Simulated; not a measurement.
# Structure relaxation of Ta2Co

Theory: DFT PBE, scalar-relativistic, plane waves, PAW. Cutoff 420 eV, Γ-centred k mesh, Gaussian smearing, collinear spin, first started from parallel moments.

Ta2Co was placed on the MoSi2 (C11b) structure type (I4/mmm, No. 139), with Co in place of Mo, Ta in place of Si, at a guessed volume.

```xyz
3
Lattice="-1.6636 1.6636 4.0810 1.6636 -1.6636 4.0810 1.6636 1.6636 -4.0810" Properties=species:S:1:pos:R:3 pbc="T T T"
Ta    0.0000    0.0000    5.4277
Ta    0.0000    0.0000    2.7343
Co    0.0000    0.0000    0.0000
```

Cell and atoms relax at zero pressure; the relaxation can't lower the symmetry of the start. After a coarse first stage the cell is made exact in the group found at 0.06 Å.

Formation energies are uncorrected and refer to the elements' standard structures at the same level.

Task: Which crystal results?

Result: It keeps I4/mmm (No. 139). The result has the MoSi2 (C11b) structure. Conventional cell: a = 3.145 Å, c = 9.662 Å. Ta has 4 Co at 2.69 Å, 4 Ta at 2.86 Å, 5 Ta at 3.03–3.14 Å and 1 Co at 3.31 Å; around Co lie 8 Ta at 2.69 Å, 4 Co at 3.14 Å and 2 Ta at 3.31 Å.

```cif
data_structure
_symmetry_space_group_name_H-M 'I4/mmm'
_symmetry_Int_Tables_number 139
_cell_length_a 3.1448
_cell_length_b 3.1448
_cell_length_c 9.6624
_cell_angle_alpha 90.000
_cell_angle_beta 90.000
_cell_angle_gamma 90.000
_cell_volume 95.56
loop_
_atom_site_label
_atom_site_type_symbol
_atom_site_symmetry_multiplicity
_atom_site_Wyckoff_symbol
_atom_site_fract_x
_atom_site_fract_y
_atom_site_fract_z
_atom_site_occupancy
Ta1 Ta 4 e 0.50000 0.50000 0.15695 1
Co1 Co 2 a 0.00000 0.00000 0.00000 1
```

Task: What are its volume, energy, gap and moment?

Result: The volume per atom is 15.93 Å³, the density is 14.63 g/cm³ and the energy over the elements is -0.05 eV/atom. The gap on the 20×20×20 mesh is 0 eV (a metal), the net moment per atom is 0.47 μB and the largest site moment is 1.25 μB.

The final run used a 20×20×20 mesh on its 3-atom cell and 0.10 eV smearing. The k mesh leaves about 4 meV/atom of noise in metals. Spin–orbit coupling is left out. A structure relaxed within its symmetry needn't be a true minimum. The steps took about 10 core-minutes in all.

Hardware for the timed run behind this: one thread of Arm Neoverse V1. The host was shared with other jobs. The program was a development build.
